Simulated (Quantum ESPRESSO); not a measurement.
The system is Ni2C, a slab with vacuum.

```
CELL_PARAMETERS angstrom
2.49200 0.00000 0.00000
-1.24600 2.15814 0.00000
0.00000 0.00000 27.10200
ATOMIC_POSITIONS crystal
Ni 0.00000 0.00000 0.23983
Ni 0.33333 0.66667 0.31488
Ni 0.66667 0.33333 0.38993
Ni 0.00000 0.00000 0.46498
C 0.00000 0.00000 0.76017
C 0.33333 0.66667 0.76017
```

The cell was built by a generator and needn't be a form met in nature.

Base run:

| Item | Value |
| --- | --- |
| Program | Quantum ESPRESSO 7.5 |
| Functional | optB86b-vdW |
| Potentials or basis | SSSP 1.3 efficiency PBE |
| Cutoff | 748 eV |
| Density cutoff | 5987 eV |
| k mesh | 10 × 10 × 1 |
| Occupations | cold, width 0.15 eV |
| Spin | collinear spin, ferromagnetic start |
| Starting moments | [1.0, 1.0, 1.0, 1.0, 0.0, 0.0] μB |

Its results: band gap on the k mesh none (metal or under the smearing width); net moment 2.91 μB per cell; site moments Ni +0.77; C +0.00 μB; largest force 0.402 eV/Å.

Question: The run is repeated on the same cell with these changes: functional from optB86b-vdW to LDA; potentials or basis from SSSP 1.3 efficiency PBE to PseudoDojo 0.4.1 SR LDA standard; cutoff from 748 eV to 1333 eV; density cutoff from 5987 eV to 5333 eV. What comes out?

Answer: Band gap on the k mesh none (metal or under the smearing width); net moment 2.71 μB per cell; site moments Ni +0.70, +0.72; C +0.00 μB; largest force 0.777 eV/Å.

Caveats: the potentials were made for another functional, which shifts forces and pressure (some runs).

Wall times with 6 atoms in the input: LDA single point, 9.9 min; optB86b-vdW single point, 14 min. They ran on one thread of Intel Xeon 6975P-C (Granite Rapids). Launch command: `OMP_NUM_THREADS=1 pw.x -in pw.in > pw.out`. Each time covers all that its run computed. The hosts were shared with other jobs, which can slow a run.
